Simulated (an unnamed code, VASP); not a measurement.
**GaN (F-43m): VASP beside the unnamed code**

Wanted: the spread between two codes on one cell, functional and k mesh. The cell is taken from a series of runs on this material, whose earlier steps may have relaxed, scaled, displaced or heated it; both programs get it as it stands.

Calculated with the unnamed code; plane waves, with VASP 6.6.1 beside it; PBEsol.

**1. The structure**

The structure is cubic, space group F-43m (No. 216). Conventional cell: a = 4.500 Å, b = 4.500 Å, c = 4.500 Å, α = 90.00°, β = 90.00°, γ = 90.00°. Nearest to Ga lie 4 N at 1.95 Å. Nearest to N lie 4 Ga at 1.95 Å. Farther neighbours and most contacts between anions are not listed.

**2. VASP: relaxation of cell and atoms, PBEsol**

The relaxed volume is the usual yardstick between codes: in a stiff, nearly cubic crystal its relative difference is about their pressure difference at one cell divided by the bulk modulus.

Lines of VASP's logs that name or quote its potential files are left out.

INCAR

```
SYSTEM = GaN
PREC = Accurate
ENCUT = 600
EDIFF = 1E-07
NELM = 120
ISMEAR = -1
SIGMA = 0.01
LREAL = .FALSE.
ALGO = Normal
GGA = PS
NBANDS = 15
LORBIT = 11
LWAVE = .FALSE.
LCHARG = .FALSE.
ISIF = 3
IBRION = 2
NSW = 80
EDIFFG = -0.005
LASPH = .TRUE.
GGA_COMPAT = .FALSE.
NELMIN = 4
EFERMI = MIDGAP
```

POSCAR

```
GaN
1.0
    0.0000000000      2.2500000000      2.2500000000
    2.2500000000      0.0000000000      2.2500000000
    2.2500000000      2.2500000000      0.0000000000
Ga N
1 1
Direct
    0.0000000000      0.0000000000      0.0000000000
    0.2500000000      0.2500000000      0.2500000000
```

KPOINTS

```
Automatic mesh
0
Gamma
10 10 10
0 0 0
```

The projector-augmented-wave data sets are Ga_d and N (PBE family, release 64).

Started as:

```sh
$ mpirun -np 1 vasp_std
```

Numbers of over 12 decimals in the logs are rounded to 6 here.

Log:

```text
[banner, memory and clock lines left out]
running    1 mpi-ranks, on    1 nodes
 distrk:  each k-point on    1 cores,    1 groups
 distr:  one band on    1 cores,    1 groups

 POSCAR found type information on POSCAR GaN
 POSCAR found :  2 types and       2 ions
|                                                                             |
|               ----> ADVICE to this user running VASP <----                  |
|                                                                             |
|     You enforced a specific xc type in the INCAR file but a different       |
|     [... a line on the potential file left out ...]
|     I HOPE YOU KNOW WHAT YOU ARE DOING!                                     |
|                                                                             |

 LDA part: xc-table for (Slater+PW92), standard interpolation
 POSCAR, INCAR and KPOINTS ok, starting setup
 FFT: planning ... GRIDC
 FFT: planning ... GRID_SOFT
 FFT: planning ... GRID
 WAVECAR not read
 entering main loop
       N       E                     dE             d eps       ncg     rms          rms(c)
DAV:   1     0.906301323958E+02    0.90630E+02   -0.10317E+04  1538   0.233E+03
DAV:   2    -0.803024389136E+01   -0.98660E+02   -0.92136E+02  1606   0.364E+02
DAV:   3    -0.148452893538E+02   -0.68150E+01   -0.67824E+01  1627   0.820E+01
DAV:   4    -0.149376338662E+02   -0.92345E-01   -0.92327E-01  1775   0.104E+01
DAV:   5    -0.149388754745E+02   -0.12416E-02   -0.12416E-02  1677   0.110E+00    0.720E+00
DAV:   6    -0.131537676017E+02    0.17851E+01   -0.45010E+00  2129   0.425E+01    0.264E+00
DAV:   7    -0.131436802452E+02    0.10087E-01   -0.28474E-01  1599   0.619E+00    0.168E+00
DAV:   8    -0.131274405206E+02    0.16240E-01   -0.54414E-02  1760   0.294E+00    0.670E-01
DAV:   9    -0.131241711936E+02    0.32693E-02   -0.13047E-02  2142   0.261E+00    0.168E-01
DAV:  10    -0.131242624226E+02   -0.91229E-04   -0.12449E-03  1725   0.529E-01    0.740E-02
DAV:  11    -0.131242306782E+02    0.31744E-04   -0.14476E-04  2157   0.196E-01    0.843E-03
DAV:  12    -0.131242327426E+02   -0.20644E-05   -0.12381E-05  1657   0.490E-02    0.413E-03
DAV:  13    -0.131242326911E+02    0.51511E-07   -0.60477E-07  1753   0.805E-03
   1 F= -.13124233E+02 E0= -.13124233E+02  d E =-.131242E+02
 curvature:   0.00 expect dE= 0.000E+00 dE for cont linesearch  0.000E+00
 trial: gam= 0.00000 g(F)=  0.545E-47 g(S)=  0.594E-03 ort = 0.000E+00 (trialstep = 0.100E+01)
 search vector abs. value=  0.594E-03
 bond charge predicted
       N       E                     dE             d eps       ncg     rms          rms(c)
DAV:   1    -0.131307510168E+02   -0.65183E-02   -0.75786E-02  1676   0.727E+00    0.492E-01
DAV:   2    -0.131256265593E+02    0.51245E-02   -0.71702E-03  1774   0.275E+00    0.218E-01
DAV:   3    -0.131243988209E+02    0.12277E-02   -0.11432E-03  1732   0.128E+00    0.552E-02
DAV:   4    -0.131242374505E+02    0.16137E-03   -0.17106E-04  1797   0.183E-01    0.440E-03
DAV:   5    -0.131242369019E+02    0.54858E-06   -0.72053E-06  1789   0.362E-02    0.452E-03
DAV:   6    -0.131242368420E+02    0.59913E-07   -0.88191E-08  1116   0.369E-03
   2 F= -.13124237E+02 E0= -.13124237E+02  d E =-.415082E-05
 trial-energy change:   -0.000004  1 .order    0.000042   -0.000594    0.000679
 step:   0.5214(harm=  0.4668)  dis= 0.00000  next Energy=   -13.124394 (dE=-0.162E-03)
 bond charge predicted
       N       E                     dE             d eps       ncg     rms          rms(c)
DAV:   1    -0.131258658356E+02   -0.16289E-02   -0.17427E-02  1648   0.352E+00    0.234E-01
DAV:   2    -0.131247002008E+02    0.11656E-02   -0.16187E-03  1767   0.130E+00    0.105E-01
DAV:   3    -0.131244156399E+02    0.28456E-03   -0.26952E-04  1711   0.623E-01    0.260E-02
DAV:   4    -0.131243785602E+02    0.37080E-04   -0.39508E-05  1840   0.861E-02    0.271E-03
DAV:   5    -0.131243781536E+02    0.40658E-06   -0.13759E-06  1769   0.152E-02    0.221E-03
DAV:   6    -0.131243781529E+02    0.78899E-09   -0.14188E-08   880   0.135E-03
   3 F= -.13124378E+02 E0= -.13124378E+02  d E =-.145462E-03
 curvature:  -0.23 expect dE=-0.384E-06 dE for cont linesearch -0.384E-06
 trial: gam=-0.05011 g(F)=  0.275E-48 g(S)=  0.166E-05 ort = 0.314E-04 (trialstep = 0.904E+00)
 search vector abs. value=  0.476E-08
 reached required accuracy - stopping structural energy minimisation
```

Parts of OUTCAR (step 2):

```text
ion  position               nearest neighbor table
   1  0.000  0.000  0.000-   2 1.95   2 1.95   2 1.95   2 1.95
   2  0.250  0.250  0.250-   1 1.95   1 1.95   1 1.95   1 1.95

  LATTYP: Found a face centered cubic cell.
 ALAT       =     4.5000000000

 Subroutine GETGRP returns: Found 24 space group operations
 (whereof 24 operations were pure point group operations)

The static configuration has the point symmetry T_d .

 Found     47 irreducible k-points:

   k-points           NKPTS =     47   k-points in BZ     NKDIM =     47   number of bands    NBANDS=     15

   dimension x,y,z NGX =    28 NGY =   28 NGZ =   28
   dimension x,y,z NGXF=    56 NGYF=   56 NGZF=   56

   ENCUT  =  600.0 eV  44.10 Ry    6.64 a.u.   6.36  6.36  6.36*2*pi/ulx,y,z

   NELECT =      18.0000    total number of electrons

 k-points in reciprocal lattice and weights: Automatic mesh
   0.00000000  0.00000000  0.00000000       0.001
   0.10000000  0.00000000  0.00000000       0.008
   0.20000000  0.00000000  0.00000000       0.008
   0.30000000  0.00000000  0.00000000       0.008
   0.40000000  0.00000000  0.00000000       0.008
   0.50000000  0.00000000  0.00000000       0.004
   0.10000000  0.10000000  0.00000000       0.006
   0.20000000  0.10000000  0.00000000       0.024
   0.30000000  0.10000000  0.00000000       0.024
[...]
-0.30000000  0.40000000  0.20000000       0.024
  -0.30000000  0.50000000  0.20000000       0.012

 average (electrostatic) potential at core
       1 -63.2521       2 -62.0982

 E-fermi :   6.1051

 k-point     1 :       0.0000    0.0000    0.0000
  band No.  band energies     occupation
    ...
      5      -7.8398      2.00000
      6      -7.8398      2.00000
      7       5.2377      2.00000
      8       5.2377      2.00000
      9       5.2377      2.00000
     10       6.9725      0.00000
     11      15.4910      0.00000
     12      15.4910      0.00000
     13      15.4910      0.00000
     14      22.7297      0.00000
    ...

 k-point     2 :       0.1000    0.0000    0.0000
  band No.  band energies     occupation
    ...
      5      -7.8412      2.00000
      6      -7.8412      2.00000
      7       4.1311      2.00000
      8       5.1286      2.00000
      9       5.1286      2.00000
     10       7.8279      0.00000
     11      14.9877      0.00000
     12      15.6581      0.00000
     13      15.6581      0.00000
     14      22.6645      0.00000
    ...

 k-point     3 :       0.2000    0.0000    0.0000
  band No.  band energies     occupation
    ...
      5      -7.8401      2.00000
      6      -7.8401      2.00000
      7       2.3000      2.00000
      8       4.8603      2.00000
      9       4.8603      2.00000
     10       8.9006      0.00000
     11      14.2068      0.00000
     12      15.9258      0.00000
     13      15.9258      0.00000
     14      21.5443      0.00000
    ...

  Total       -0.0047949     -0.0047949     -0.0047949     -0.0000000     -0.0000000     -0.0000000
  in kB       -0.3383755     -0.3383755     -0.3383755     -0.0000000     -0.0000000     -0.0000000
  external PRESSURE =      -0.3383755 kB  Pullay stress =       0.0000000 kB

  energy-cutoff  :      600.00
  volume of cell :       22.70
      direct lattice vectors                 reciprocal lattice vectors
     0.000000000  2.247435527  2.247435527    -0.222475793  0.222475793  0.222475793
     2.247435527  0.000000000  2.247435527     0.222475793 -0.222475793  0.222475793
     2.247435527  2.247435527  0.000000000     0.222475793  0.222475793 -0.222475793

 POSITION                                       TOTAL-FORCE (eV/Angst)
 -----------------------------------------------------------------------------------
      0.00000      0.00000      0.00000         0.000000     -0.000000      0.000000
      1.12372      1.12372      1.12372        -0.000000      0.000000     -0.000000
 -----------------------------------------------------------------------------------
    total drift:                                0.000000      0.000000      0.000000

  FREE ENERGIE OF THE ION-ELECTRON SYSTEM (eV)
  ---------------------------------------------------
  free  energy   TOTEN  =       -13.1243781529 eV

  energy  without entropy=      -13.1243781529  energy(sigma->0) =      -13.12437815

 reached required accuracy - stopping structural energy minimisation

 total charge
# of ion       s       p       d       tot
------------------------------------------
    1        0.793   0.914  10.184  11.890
    2        1.215   2.501   0.000   3.715
--------------------------------------------------
tot          2.008   3.414  10.184  15.606

[... 3 further parts left out ...]
```

The run keeps the 24 symmetry operations of its start, so it cannot find a distortion of lower symmetry.

**3. The unnamed code: relaxation of cell and atoms, PBEsol**

The unnamed code runs on its PAW soft_1 files.

The same cell, functional, mesh and smearing now go to the unnamed code.

input.yaml

```yaml
crystal:
  lattice:
    - [0.0, 2.25, 2.25]
    - [2.25, 0.0, 2.25]
    - [2.25, 2.25, 0.0]
  atoms:
    - { symbol: Ga, position: [0.0, 0.0, 0.0] }
    - { symbol: "N", position: [0.25, 0.25, 0.25] }
basis:
  ecutwfc: 420
  xc_grid: 2
hamiltonian:
  xc: pbesol
  pseudopotentials: { kind: paw, paw: { folder: soft_1 }, xc_functional: pbe }
kpoints:
  mp_grid: { grid: [10, 10, 10] }
scf:
  occupations: { method: fermi_dirac, width: 0.01 }
  max_iter: 150
output:
  forces: true
  stress: true
relax:
  f_tol: 0.01
  max_steps: 60
  cell: {}
checkpoint:
  write: "../pbesol.run"
  compress: false
  write_wavefunctions: false
  write_every: 100000
```

Started as:

```sh
$ dft run input.yaml --threads 8 --pin off --max-ram 15073MiB --backend cpu --events-out ev --progress --plain --runs-dir out
```

Log:

```text
Engine: dft, aarch64-unknown-linux-gnu
Pseudopotentials: kind: paw
Pseudopotential: Ga, paw, valence charge 13, recommended cutoff 420 eV (normal), soft_1/Ga.paw
Pseudopotential: N, paw, valence charge 5, recommended cutoff 420 eV (normal), soft_1/N.paw
Functional definition: PBEsol
  exchange = pbesol_x
  correlation = pbesol_c
Crystal: 2 atoms, lattice volume = 22.781 Å³
Basis set: ecut = 420 eV, 459 PW (Γ), exchange–correlation on 48×48×48 points (8 copies of the dense FFT grid, shifted against one another)
Bands: 13, of which v1, the nominal top of the filled ones, is band 9 counted from 1 (8 counted from 0)
Symmetry: 24 space group operations
Space group: F-43m (ITA 216), of the structure as read, at distance tolerance 2.8e-5 Å
k-points: 47 of 1000 (time reversal used)
Non-local potential: Ga, projectors of the file, l = 0: 2, l = 1: 2, l = 2: 3, l = 3: 1
Non-local potential: N, projectors of the file, l = 0: 2, l = 1: 2, l = 2: 1
PAW form: soft (Blöchl's): semilocal exchange-correlation on the pseudo side does not see the compensation charge
PAW frozen core: Ga, regenerated for the run's functional, and the local potential with it (the file was generated under x = pbe(κ = 0.804, μ = 0.219515), c = pbe(β = 0.066725))
PAW frozen core: N, regenerated for the run's functional, and the local potential with it (the file was generated under x = pbe(κ = 0.804, μ = 0.219515), c = pbe(β = 0.066725))
PAW one-centre angular grid: Ga, 590 points (default); XC on 64 Gauss nodes
PAW one-centre angular grid: N, 110 points (default); XC on 64 Gauss nodes
Initial density: superposition of atomic densities (chi_scale 0.1, normalization cell, long waves kept (reshape's long-wave potential 0.00 eV rms))
Initial wavefunctions: pseudopotential atomic-orbital guess
Functional: x = pbesol(κ = 0.804, μ = 0.123457), c = pbesol(β = 0.046)
SCF iter   1: F=—  HF=-4123.407417 eV  |F-HF|=—  |Δ(HF+E_count)|=         —  Δρ=1.03e-1  dr2=2.08e0  ethr=3.10e-3  ⟨swp⟩=4.7  Hψ=3135  notcnv=0
preconditioner: auto → none  [insulator: Δε(μ)=2.500 eV  Ē_g=19.050 eV  σ=0.010 eV  W_gap=1.00  n_scr=8 (ndim 8)  ℏωp=33.0 eV  f_vac=0.000  D(μ)=0.00/eV (n_scr^D=0)  ε∞_Penn≈4.0]
SCF iter   2: F=—  HF=-4122.909891 eV  |F-HF|=—  |Δ(HF+E_count)|=   4.98e-1  Δρ=4.05e-2  dr2=3.02e-1  ethr=3.10e-3  ⟨swp⟩=2.4  Hψ=1374  notcnv=0
SCF iter   3: F=—  HF=-4122.845461 eV  |F-HF|=—  |Δ(HF+E_count)|=   6.44e-2  Δρ=1.11e-2  dr2=1.16e-2  ethr=1.68e-3  ⟨swp⟩=2.7  Hψ=1108  notcnv=0
SCF iter   4: F=—  HF=-4122.838380 eV  |F-HF|=—  |Δ(HF+E_count)|=   7.08e-3  Δρ=1.87e-3  dr2=3.53e-4  ethr=6.42e-5  ⟨swp⟩=2.1  Hψ=1275  notcnv=0
SCF iter   5: F=—  HF=-4122.838261 eV  |F-HF|=—  |Δ(HF+E_count)|=   1.19e-4  Δρ=2.86e-4  dr2=7.70e-6  ethr=1.96e-6  ⟨swp⟩=2.0  Hψ=1214  notcnv=0
SCF iter   6: F=—  HF=-4122.838267 eV  |F-HF|=—  |Δ(HF+E_count)|=   5.83e-6  Δρ=1.66e-5  dr2=2.71e-8  ethr=5.56e-10  ⟨swp⟩=3.0  Hψ=2671  notcnv=0
SCF iter   7: F=-4122.838267 eV  HF=-4122.838267 eV  |F-HF|=6.28e-11  |Δ(HF+E_count)|=   2.88e-8  Δρ=1.25e-6  dr2=1.68e-10  ethr=1.50e-10  ⟨swp⟩=2.0  Hψ=2078  notcnv=0
SCF 1 converged in 7 iterations: F = -4122.838267 eV  dr2 = 1.68e-10
  greatest PAW one-centre occupation: 0.995 electrons in one spin orbital (limit 2), on the Ga atom at site 0 (counted from 0), in its partial waves of l = 2
relax step   1: F+E_penalty+E_count = -4122.83826688 eV  Δ(F+E_penalty+E_count) = +0.000e0 eV  max|allowed force component| = 1.388e-17 eV/Å  Δτ_max = 0.0000 Å  P = -0.215 GPa  Ω = 22.781 Å³  (7 SCF iters, dr2 threshold 1.00e-7 eV, accepted)
[...]
relax step   2: F+E_penalty+E_count = -4122.83830989 eV  Δ(F+E_penalty+E_count) = -4.301e-5 eV  max|allowed force component| = 3.123e-17 eV/Å  Δτ_max = 0.0000 Å  P = -0.088 GPa  Ω = 22.766 Å³  energy of the carried Pulay correction = +2.857e-5 eV  (6 SCF iters, dr2 threshold 1.16e-7 eV, accepted)
[...]
relax step   3: F+E_penalty+E_count = -4122.83833241 eV  Δ(F+E_penalty+E_count) = -2.251e-5 eV  max|allowed force component| = 1.850e-17 eV/Å  Δτ_max = 0.0000 Å  P = +0.000 GPa  Ω = 22.755 Å³  energy of the carried Pulay correction = +4.821e-5 eV  (6 SCF iters, dr2 threshold 1.92e-8 eV, accepted)
[...]
relax step   4: F+E_penalty+E_count = -4122.83823717 eV  Δ(F+E_penalty+E_count) = +9.524e-5 eV  max|allowed force component| = 2.776e-17 eV/Å  Δτ_max = 0.0000 Å  P = -0.002 GPa  Ω = 22.755 Å³  stress off target by 2.24e-3 GPa  SCF on the basis re-selected at this cell (its energy is not comparable with the rows above)  (8 SCF iters)
basis re-selected at this cell: Δ(F+E_penalty+E_count) = +9.524e-5 eV, ΔP = -0.002 GPa vs the last step (what re-selecting the basis moved, of the pressure what is left beyond the Pulay correction that the steps carried, after the strain that the cell walked since its last selection, with what the two solves' SCF thresholds leave and, on support functions, any second-order correction that the steps lacked; it is no m [...]
SCF converged after 8 iterations
Free energy (F): -4122.838237 eV
Harris-Foulkes:  -4122.838237 eV  (|F-HF|=9.09e-13)
Internal energy: -4122.838237 eV  (E = F + TS)
E sigma→0 (E₀):  -4122.838237 eV
Fermi energy:    10.443274 eV
--- Per-component energies (eV) ---
  E_band       = -6.978967
  E_kinetic    = 240.455458
  E_local      = -1409.757883  (includes V_loc(G=0)·N_el)
  E_nonlocal   = -53.816071
  E_hartree    = 891.275162
  E_xc         = -121.332861
  E_vxc        = -130.681167  (∫ρ·V_xc dr)
  E_paw        = -2080.048982  (= ΣΔE_a)
  E_vpaw       = -435.730404  (= ΣTr[D̂ρ^β])
  E_aug_tail   = 0.000778  (compensation charges beyond the density's cutoff)
  E_ewald      = -1590.504915
  E_core_change = 0.891078  (= ΣΔE_core)
  E_smearing   = -0.000000  (= −TS)
  E_closure    = 0.000000  (closes the sum)
  Σ components = -4122.838237   (vs F -4122.838237, Δ=0.00e0)
--- Forces (eV/Å), atoms counted from 1 ---
  atom   1  Ga     0.00000000     0.00000000     0.00000000
  atom   2  N      0.00000000     0.00000000     0.00000000
  max |Σ_I F_I| component: 9.25e-17 eV/Å
--- Stress (GPa, compression-positive) ---
       -0.002244       0.000000      -0.000000
       -0.000000      -0.002244       0.000000
       -0.000000       0.000000      -0.002244
  P = ⅓ Tr σ = -0.0022 GPa (-0.022 kbar)
--- Relaxed structure (3 steps of the walk, 3 accepted, 1 SCFs on fresh bases) ---
  F+E_penalty+E_count = -4122.83823717 eV   max|allowed force component| = 2.776e-17 eV/Å   (the final SCF, on the basis selected at the relaxed cell)
  cell:  # Å, volume = 22.7555 Å³
    - [0, 2.249151, 2.249151]
    - [2.249151, 0, 2.249151]
    - [2.249151, 2.249151, 0]
  atoms:
    - { symbol: Ga, position: [0, 0, 0] }
    - { symbol: N, position: [0.250000, 0.250000, 0.250000] }
```

It took 1.4 s on 8 threads of Arm Neoverse V1, shared host; peak memory 0.34 GiB.

The column dr2 measures how far the density is from self-consistency, as an energy; F and HF (Harris–Foulkes) agree once it is small.

**4. Side by side**

Known differences besides the potentials themselves: the cutoff is 420 eV in the unnamed code and 600 eV in VASP; the unnamed code makes its cores anew for this functional, VASP keeps those of its PBE data sets; the unnamed code adds a Pulay correction to the stress that steers its cell, VASP none. Total energies have different zeros and are not compared.

Both answers:

```
                                         quantity  unnamed  VASP  difference
                                      volume (Å³)   22.76  22.70     +0.23 %
edge a after relaxation, in the typed setting (Å)   3.181  3.178     +0.08 %
```

**5. Results**

| Property | Result |
| --- | --- |
| difference in volume (relaxation of cell and atoms, PBEsol) | 0.23 % |

The difference in volume is 0.23 % (relaxation of cell and atoms, PBEsol), within the 1.2 % picked in this series as the mark of a large difference, as far as the stopping tolerances let one tell. How closely two codes agree says nothing of how well the functional describes the real material.

[Lines on the potential files, build, host, timing and source positions are cut from VASP's logs without a mark.]

[Logs are printed without paths, hosts, clocks, repeated set-up lines and the standing remarks that a program may print on its own settings, such as how far it seeks lower states.]

[Hosts, paths, dates, database ids (printed as entryN), source tags and the programs' standing remarks are cut or masked in the printed files.]

[VASP runs that did not converge can be left out without a line of their own.]
